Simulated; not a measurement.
This input for rocksalt-structured ThN was spoiled on purpose:

```yaml
crystal:
  lattice:
    - [0.0, 2.5846234651, 2.5846234651]
    - [2.5846234651, 0.0, 2.5846234651]
    - [2.5846234651, 2.5846234651, 0.0]
  atoms:
    - { symbol: Th, position: [0.5, 0.5, 0.5] }
    - { symbol: "N", position: [0.0, 0.0, 0.0] }
basis:
  ecutwfc: "50 eV"
  ecutrho_ratio: 4
kpoints:
  mp_grid: { grid: [12, 12, 12] }
hamiltonian:
  xc: r2scan
scf:
  occupations: { method: gaussian, width: 0.05 }
  max_iter: 100
output:
  forces: true
  stress: true
```

Launched as:
```sh
dft run input.yaml --threads 2 --pin off --max-ram 2662MiB --backend cpu --events-out ev --progress --plain --runs-dir out
```

Problem. What is wrong with it?

Solution. A cutoff far too low. Against the sound input: basis.ecutwfc: 500 → "50 eV" (the cap on iterations is only a precaution).

What the program printed:

```
Warning: basis.ecutwfc = 50 eV is below the records' recommended 500 eV, and the density's cutoff is lower with it unless basis.ecutrho_ratio is high enough to keep the records' density cutoff: compare with a run at a higher cutoff
Warning: basis.ecutrho_ratio = 4 (ecutrho = 200 eV) is below the records' recommended 2000 eV
```

```
SCF iter   1: F=—  HF=-13563.849124 eV  |F-HF|=—  |Δ(HF+E_count)|=         —  Δρ=3.45e-1  dr2=3.83e1  dr2_τ=2.69e0
SCF iter   2: F=—  HF=-13551.785133 eV  |F-HF|=—  |Δ(HF+E_count)|=    1.21e1  Δρ=2.12e-1  dr2=1.40e1  dr2_τ=1.17e-1
SCF iter   3: F=—  HF=-13545.286326 eV  |F-HF|=—  |Δ(HF+E_count)|=    6.50e0  Δρ=2.14e-2  dr2=2.39e-1  dr2_τ=4.51e-3
SCF iter   4: F=—  HF=-13545.200234 eV  |F-HF|=—  |Δ(HF+E_count)|=   8.61e-2  Δρ=4.00e-3  dr2=5.97e-3  dr2_τ=3.50e-5
SCF iter   5: F=—  HF=-13545.206216 eV  |F-HF|=—  |Δ(HF+E_count)|=   5.98e-3  Δρ=1.00e-3  dr2=5.59e-4  dr2_τ=4.63e-6
SCF iter   6: F=—  HF=-13545.205978 eV  |F-HF|=—  |Δ(HF+E_count)|=   2.37e-4  Δρ=2.52e-4  dr2=3.54e-5  dr2_τ=1.12e-7
SCF iter   7: F=—  HF=-13545.205962 eV  |F-HF|=—  |Δ(HF+E_count)|=   1.59e-5  Δρ=1.74e-5  dr2=1.61e-7  dr2_τ=7.11e-10
SCF iter   8: F=-13545.205962 eV  HF=-13545.205962 eV  |F-HF|=2.73e-10  |Δ(HF+E_count)|=   5.83e-8  Δρ=1.29e-6  dr2=7.20e-10  dr2_τ=4.57e-12
```

```
SCF 1 converged in 8 iterations: F = -13545.205962 eV  dr2 = 7.20e-10
SCF converged after 8 iterations
Free energy (F): -13545.205962 eV
E sigma→0 (E₀):  -13545.205336 eV
Entropy (-TS):   -0.001252 eV (-0.626 meV/atom)
Fermi energy:    20.530250 eV
--- Forces (eV/Å), atoms counted from 1 ---
  atom   1  Th     0.00000000     0.00000000     0.00000000
  atom   2  N      0.00000000     0.00000000     0.00000000
--- Stress (GPa, compression-positive) ---
     -325.177141       0.000000       0.000000
        0.000000    -325.177141       0.000000
        0.000000       0.000000    -325.177141
  P = ⅓ Tr σ = -325.1771 GPa (-3251.771 kbar)
```

The run converged all the same; its pressure of -325 GPa shows the fault against the sound run's. Its energy lies 43810 meV/atom from the sound one.  The run before the change (r²SCAN, 500 eV, 12×12×12 mesh) gave:

```tsv
run	P (GPa)	gap on the mesh (eV)	cell moment (μB)	largest force component (eV/Å)
sound	0.0	metal	–	0.000
spoiled	-325.2	metal	–	0.000
```

The start was a prototype's sites filled with these elements; the Crystallography Open Database holds the compound in this structure.

Of that run: The cell is a metal with an odd number of electrons, and spin polarisation wasn't tried.

Time and hardware: of two timed runs behind this (inputs of 2 atoms), the shorter took 0.96 s of wall time and the longer 22 s, on 2 threads (processor not recorded). For example: r2SCAN single point, 22 s. The program was a development build.
